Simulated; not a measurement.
# TiPbO3: response at fixed volumes, part 2 of 3

Aim: for TiPbO3, find the volume at zero pressure and compute its response at set volumes.

DFT r2SCAN, scalar-relativistic, plane waves, PAW. The steps go on from the part before. The cell was made up by rule, so the compound may not exist in this form.

### 7 Phonons at Γ at 1.000 V0

input.yaml

```yaml
crystal:
  lattice:
    - [3.9355, 0.0, 0.0]
    - [0.0, 3.9355, 0.0]
    - [0.0, 0.0, 3.9355]
  atoms:
    - { symbol: Pb, position: [0.0, 0.0, 0.0] }
    - { symbol: Ti, position: [0.5, 0.5, 0.5] }
    - { symbol: O, position: [0.5, 0.5, 0.0] }
    - { symbol: O, position: [0.5, 0.0, 0.5] }
    - { symbol: O, position: [0.0, 0.5, 0.5] }
basis:
  ecutwfc: 500
kpoints:
  mp_grid: { grid: [8, 8, 8] }
hamiltonian:
  xc: r2scan
scf:
  occupations: { method: fixed }
output:
  eigenvalues: true
phonons:
  method: dfpt
  dielectric: true
  rigid_motions: translations
  eigenvectors: true
```

Launch:

```bash
> dft run input.yaml --threads 2 --pin off --max-ram 7168MiB --backend cpu --events-out ev --progress --plain --runs-dir out
```

The program printed:

```text
Warning: RAYON_NUM_THREADS=2 ignored (pool sized by the plan → 2); use --threads N
Engine: dft, aarch64-unknown-linux-gnu
Pseudopotentials: kind: paw
Pseudopotential: Pb, paw, valence charge 14, recommended cutoff 500 eV (meta_gga), Pb.paw
Pseudopotential: Ti, paw, valence charge 12, recommended cutoff 500 eV (meta_gga), Ti.paw
Pseudopotential: O, paw, valence charge 6, recommended cutoff 500 eV (meta_gga), O.paw
Functional definition: r2SCAN
  parameter k0 = 0.174
  parameter k1 = 0.065
  parameter a1 = 4.9479
  exchange = r2scan_x(k0 = k0, k1 = k1, a1 = a1)
  correlation = r2scan_c
Crystal: 5 atoms, lattice volume = 60.954 Å³
Basis set: ecut = 500 eV, 1551 PW (Γ), exchange–correlation on 180×180×180 points (216 copies of the dense FFT grid, shifted against one another)
Bands: 27, of which v1, the nominal top of the filled ones, is band 22 counted from 1 (21 counted from 0)
Symmetry: 48 space group operations
k-points: 170 of 512 (irreducible under 2 space group operations, time reversal used)
Non-local potential: Pb, projectors of the file, l = 0: 2, l = 1: 2, l = 2: 2, l = 3: 2
Non-local potential: Ti, projectors of the file, l = 0: 3, l = 1: 2, l = 2: 3, l = 3: 1
Non-local potential: O, projectors of the file, l = 0: 2, l = 1: 2, l = 2: 1
PAW form: soft (Blöchl's): semilocal exchange-correlation on the pseudo side does not see the compensation charge
PAW frozen core: Pb, regenerated for the run's functional (the file was generated under x = pbe(κ = 0.804, μ = 0.2195149727645171), c = pbe(β = 0.06672455060314922))
PAW frozen core: Ti, regenerated for the run's functional (the file was generated under x = pbe(κ = 0.804, μ = 0.2195149727645171), c = pbe(β = 0.06672455060314922))
PAW frozen core: O, regenerated for the run's functional (the file was generated under x = pbe(κ = 0.804, μ = 0.2195149727645171), c = pbe(β = 0.06672455060314922))
PAW one-centre angular grid: Pb, 590 points (default); XC on 160 Gauss nodes
PAW one-centre angular grid: Ti, 590 points (default); XC on 160 Gauss nodes
PAW one-centre angular grid: O, 302 points (default); XC on 160 Gauss nodes
Initial density: superposition of atomic densities (neutral atoms: chi_scale 0, normalization atom), corrected by the library's trained network
Initial wavefunctions: pseudopotential atomic-orbital guess
Functional: x = r2scan, c = r2scan; τ floored in thin density (d = 2e-4 eV/Å³)
SCF iter   1: F=—  HF=-16135.724915 eV  |F-HF|=—  |Δ(HF+E_count)|=         —  Δρ=2.11e-2  dr2=3.21e-1  dr2_τ=2.28e-1  ethr=1.77e-3  ⟨swp⟩=4.2  Hψ=18665  notcnv=0  defer=418
preconditioner: auto → Resta (q_TF=auto, 2.584 Å⁻¹)  ε∞=5.4  [insulator: Δε(μ)=2.377 eV  Ē_g=13.612 eV  n_scr=18 (ndim 8)  ℏωp=28.5 eV  f_vac=0.000  ε∞_Penn≈5.4]
SCF iter   2: F=—  HF=-16135.765832 eV  |F-HF|=—  |Δ(HF+E_count)|=   4.09e-2  Δρ=9.49e-3  dr2=2.79e-2  dr2_τ=1.54e-2  ethr=7.31e-4  ⟨swp⟩=2.8  Hψ=10230  notcnv=0  defer=324
SCF iter   3: F=—  HF=-16135.763004 eV  |F-HF|=—  |Δ(HF+E_count)|=   2.83e-3  Δρ=3.57e-3  dr2=4.53e-3  dr2_τ=3.51e-4  ethr=6.33e-5  ⟨swp⟩=2.0  Hψ=7156  notcnv=0  defer=431
SCF iter   4: F=—  HF=-16135.762783 eV  |F-HF|=—  |Δ(HF+E_count)|=   2.21e-4  Δρ=1.30e-3  dr2=5.82e-4  dr2_τ=1.12e-4  ethr=1.03e-5  ⟨swp⟩=2.2  Hψ=6609  notcnv=0  defer=489
SCF iter   5: F=—  HF=-16135.762738 eV  |F-HF|=—  |Δ(HF+E_count)|=   4.50e-5  Δρ=1.92e-4  dr2=1.78e-5  dr2_τ=1.99e-6  ethr=1.32e-6  ⟨swp⟩=2.0  Hψ=6401  notcnv=0  defer=493
SCF iter   6: F=—  HF=-16135.762739 eV  |F-HF|=—  |Δ(HF+E_count)|=   1.28e-6  Δρ=5.34e-5  dr2=1.76e-6  dr2_τ=1.23e-7  ethr=4.04e-8  ⟨swp⟩=2.4  Hψ=7764  notcnv=0  defer=229
SCF iter   7: F=—  HF=-16135.762741 eV  |F-HF|=—  |Δ(HF+E_count)|=   1.57e-6  Δρ=1.69e-5  dr2=1.85e-7  dr2_τ=1.04e-8  ethr=4.00e-9  ⟨swp⟩=2.0  Hψ=8137  notcnv=0  defer=188
SCF iter   8: F=—  HF=-16135.762741 eV  |F-HF|=—  |Δ(HF+E_count)|=   9.03e-9  Δρ=6.29e-6  dr2=2.60e-8  dr2_τ=9.04e-10  ethr=4.22e-10  ⟨swp⟩=2.0  Hψ=4804  notcnv=0  defer=188
SCF iter   9: F=-16135.762741 eV  HF=-16135.762741 eV  |F-HF|=1.82e-11  |Δ(HF+E_count)|=   3.39e-9  Δρ=3.65e-7  dr2=6.12e-11  dr2_τ=1.23e-11  ethr=1.00e-12  ⟨swp⟩=11.9  Hψ=32518  notcnv=0
SCF 1 converged in 9 iterations: F = -16135.762741 eV  dr2 = 6.12e-11
DFPT response loops at Γ: preconditioner auto → none (the input reference at scf.mixing.eps_inf says where Resta's filter doesn't serve); β = 0.50; Broyden in place of MSR1
── the response to a field inside a basis, on 8×8×8 k-points: an SCF that follows is theirs, and a resumed run solves both again ──
Bands: 23, of which v1, the nominal top of the filled ones, is band 22 counted from 1 (21 counted from 0)
k-points: 20 of 512
Initial density: handed on by an earlier stage of this run
Initial wavefunctions: pseudopotential atomic-orbital guess (no wavefunctions were taken with the density)
Eigensolver: Dense (20 Hₖ)
SCF iter   1: F=—  HF=-16135.744244 eV  |F-HF|=—  |Δ(HF+E_count)|=         —  Δρ=1.40e-4  dr2=2.46e-6  dr2_τ=4.54e-6  ethr=1.00e-1
preconditioner: auto → Resta (q_TF=auto, 2.584 Å⁻¹)  ε∞=6.6  [insulator: Δε(μ)=2.270 eV  Ē_g=12.094 eV  n_scr=18 (ndim 8)  ℏωp=28.5 eV  f_vac=0.000  ε∞_Penn≈6.6]
SCF iter   2: F=—  HF=-16135.744256 eV  |F-HF|=—  |Δ(HF+E_count)|=   1.20e-5  Δρ=7.37e-5  dr2=5.30e-7  dr2_τ=6.66e-7  ethr=5.60e-9
SCF iter   3: F=—  HF=-16135.744260 eV  |F-HF|=—  |Δ(HF+E_count)|=   4.50e-6  Δρ=2.16e-5  dr2=1.96e-7  dr2_τ=4.02e-8  ethr=1.20e-9
SCF iter   4: F=-16135.744260 eV  HF=-16135.744260 eV  |F-HF|=3.19e-9  |Δ(HF+E_count)|=   2.03e-7  Δρ=6.08e-6  dr2=2.08e-8  dr2_τ=2.34e-9  ethr=4.46e-10
SCF 1 converged in 4 iterations: F = -16135.744260 eV  dr2 = 2.08e-8
DFPT response loops at Γ: mixed as the last ones told, above
SCF converged after 9 iterations
Free energy (F): -16135.762741 eV
Harris-Foulkes:  -16135.762741 eV  (|F-HF|=1.82e-11)
Internal energy: -16135.762741 eV  (E = F + TS)
E sigma→0 (E₀):  -16135.762741 eV
Fermi energy:    10.667136 eV
--- Per-component energies (eV) ---
  E_band       = -188.595275
  E_kinetic    = 1088.164436
  E_local      = -2548.451421  (includes V_loc(G=0)·N_el)
  E_nonlocal   = 494.291635
  E_hartree    = 979.038487
  E_xc         = -525.831932
  E_vxc        = -600.112036  (∫ρ·V_xc dr)
  E_paw        = -11962.087866  (= ΣΔE_a)
  E_vpaw       = -620.395373  (= ΣTr[D̂ρ^β])
  E_aug_tail   = 0.003208  (compensation charges beyond the density's cutoff)
  E_vtau       = 39.826993  (kinetic-family band-sum trace: ∫τ·v_τ [+ j·A + Jᵃ·Aᵃ] dr)
  E_ewald      = -3661.505510
  E_core_change = 0.616223  (= ΣΔE_core)
  E_smearing   = -0.000000  (= −TS)
  E_closure    = -0.000000  (closes the sum)
  Σ components = -16135.762741   (vs F -16135.762741, Δ=0.00e0)
--- Band table (eV; the first three rows and the last of 170) ---
  k-point 0: bands = ["-48.5557", "-23.7194", "-23.7194", "-23.7194", "-8.4284", "-7.3270", "-7.3270", "-5.4902", "-5.4902", "-5.4902", "-5.4049", "-5.4049", "4.7634", "6.6231", "6.6231", "6.6231", "9.0159", "9.0159", "9.0159", "9.5516", "9.5516", "9.5516", "12.5870", "12.5870", "12.5870", "14.7151", "14.7151"]
  k-point 1: bands = ["-48.5555", "-23.7298", "-23.7190", "-23.7190", "-8.3567", "-7.3061", "-7.2973", "-5.4968", "-5.4968", "-5.4897", "-5.4303", "-5.3996", "4.4129", "6.6871", "6.6871", "6.8708", "8.8730", "8.8730", "8.9821", "9.2834", "9.4931", "9.4931", "12.5878", "12.8743", "12.8743", "14.7155", "15.1875"]
  k-point 2: bands = ["-48.5551", "-23.7547", "-23.7182", "-23.7182", "-8.1798", "-7.2531", "-7.2230", "-5.5126", "-5.5126", "-5.4941", "-5.4884", "-5.3871", "3.8556", "6.7253", "6.8667", "6.8667", "8.4634", "8.4634", "8.9028", "9.3879", "9.4868", "9.4868", "12.5897", "13.4851", "13.4851", "14.7164", "15.9135"]
  k-point 169: bands = ["-48.5521", "-23.7835", "-23.7835", "-23.7835", "-7.1227", "-7.1227", "-7.1227", "-5.4485", "-5.4485", "-5.1854", "-5.1854", "-5.1854", "5.0194", "5.0819", "5.0819", "5.0819", "5.5479", "5.9965", "5.9965", "10.1850", "10.1850", "10.1850", "14.6181", "14.6181", "14.6181", "17.9499", "17.9499"]
--- Phonons (Γ-DFPT): 4 representative perturbations + reference, on 170 of 512 k-points (Σ response iterations 28) ---
  k mesh reduced under 2 symmetry operations, with k and −k counted as one. Each operation leaves every solved perturbation unchanged. A smaller set is not considered because the functional reads the kinetic-energy density
  ASR residual: 1.255e-3 → 0.000e0 eV/Å²; symmetrization residual: 1.674e-5 eV/Å²
  ASR residual per site (eV/Å²): 2.97e-4 1.26e-3 3.29e-4 3.29e-4 3.29e-4
  Γ frequencies (cm⁻¹): -172.05 -172.05 -172.05 0.00 0.00 0.00 101.94 101.94 101.94 243.03 243.03 243.03 484.91 484.91 484.91
  ε∞ (high-frequency dielectric tensor):
        7.585515     0.000000     0.000000
        0.000000     7.585515     0.000000
        0.000000     0.000000     7.585515
  softest optical mode at Γ: -172.05 cm⁻¹; the repairs (sum rule, projections) moved no ω² at Γ by more than (3.38 cm⁻¹)²
  Born effective charges Z* (e; rows j = field, columns β = displacement):
    site 0:
         3.87298    0.00000    0.00000
         0.00000    3.87298    0.00000
         0.00000   -0.00000    3.87298
    site 1:
         7.08533   -0.00000   -0.00000
        -0.00000    7.08533    0.00000
         0.00000   -0.00000    7.08533
    site 2:
        -2.57629    0.00000   -0.00000
        -0.00000   -2.57629    0.00000
         0.00000    0.00000   -5.80572
    site 3:
        -2.57629    0.00000   -0.00000
         0.00000   -5.80572    0.00000
        -0.00000   -0.00000   -2.57629
    site 4:
        -5.80572   -0.00000    0.00000
        -0.00000   -2.57629    0.00000
         0.00000   -0.00000   -2.57629
  Z* charge neutrality: 4.709e-3 e pre-enforcement
  solved inside a basis spanned on kpoints, on 8×8×8 k-points, its susceptibility summed on 12×12×12: ε∞ is read to err by 2.5e-2, Z* by 3.0e-2 e (field_mesh: kpoints solves on kpoints); Z* is corrected for what the basis lacks
  optical modes at Γ without the LO–TO term, one row a degenerate level:
      ω (cm⁻¹)  modes    IR ((D/Å)²/amu)
       -172.05      3           245.1137
        101.94      3            10.5223
        243.03      3             0.0000
        484.91      3            25.2045
  optical modes at Γ + LO–TO along q̂ = [1.0000, 0.0000, 0.0000]:
      ω (cm⁻¹)  modes    IR ((D/Å)²/amu)
       -172.05      2           163.4091
         92.38      1             0.0438
        101.94      2             7.0149
        243.03      3             0.0000
        433.63      1             8.3576
        484.91      2            16.8030
        671.70      1            85.2121
  optical modes at Γ + LO–TO along q̂ = [0.0000, 1.0000, 0.0000]:
      ω (cm⁻¹)  modes    IR ((D/Å)²/amu)
       -172.05      2           163.4091
         92.38      1             0.0438
        101.94      2             7.0149
        243.03      3             0.0000
        433.63      1             8.3576
        484.91      2            16.8030
        671.70      1            85.2121
  optical modes at Γ + LO–TO along q̂ = [0.0000, 0.0000, 1.0000]:
      ω (cm⁻¹)  modes    IR ((D/Å)²/amu)
       -172.05      2           163.4091
         92.38      1             0.0438
        101.94      2             7.0149
        243.03      3             0.0000
        433.63      1             8.3576
        484.91      2            16.8030
        671.70      1            85.2121
```

It took 5 min on 2 threads of Arm Neoverse V2, shared host; peak memory 2.8 GiB.

The optical modes at Γ, the three translations left out and without the macroscopic field of LO modes (i: imaginary):

| cm⁻¹ | modes | IR intensity ((D/Å)²/amu) |
| --- | --- | --- |
| 172i | 3 | 245.11 |
| 102 | 3 | 10.52 |
| 243 | 3 | 0.00 |
| 485 | 3 | 25.20 |

Displacements in the most unstable mode (172i cm⁻¹), eigenvector over the root of the mass, scaled so that the longest move is 1. It is one member of a degenerate level, so its direction within the level is arbitrary.

| atom | x | y | z |
| --- | --- | --- | --- |
| Pb1 | 0.13 | 0.00 | -0.01 |
| Ti2 | 0.44 | 0.01 | -0.02 |
| O3 | -0.97 | -0.01 | 0.04 |
| O4 | -0.97 | -0.01 | 0.04 |
| O5 | -1.00 | -0.01 | 0.04 |

Displacements in the highest mode (485 cm⁻¹), eigenvector over the root of the mass, scaled so that the longest move is 1. It is one member of a degenerate level, so its direction within the level is arbitrary.

| atom | x | y | z |
| --- | --- | --- | --- |
| Pb1 | 0.00 | 0.00 | -0.01 |
| Ti2 | 0.00 | 0.01 | 0.05 |
| O3 | 0.00 | -0.05 | 1.00 |
| O4 | 0.00 | 0.10 | -0.49 |
| O5 | 0.00 | -0.05 | -0.49 |

Diagonal Born charges in e, distinct sites:

| atom | Z*xx | Z*yy | Z*zz | mean |
| --- | --- | --- | --- | --- |
| Pb1 | 3.87 | 3.87 | 3.87 | 3.87 |
| Ti2 | 7.09 | 7.09 | 7.09 | 7.09 |
| O3 | -2.58 | -2.58 | -5.81 | -3.65 |

(Continued in part 3 of 3.)
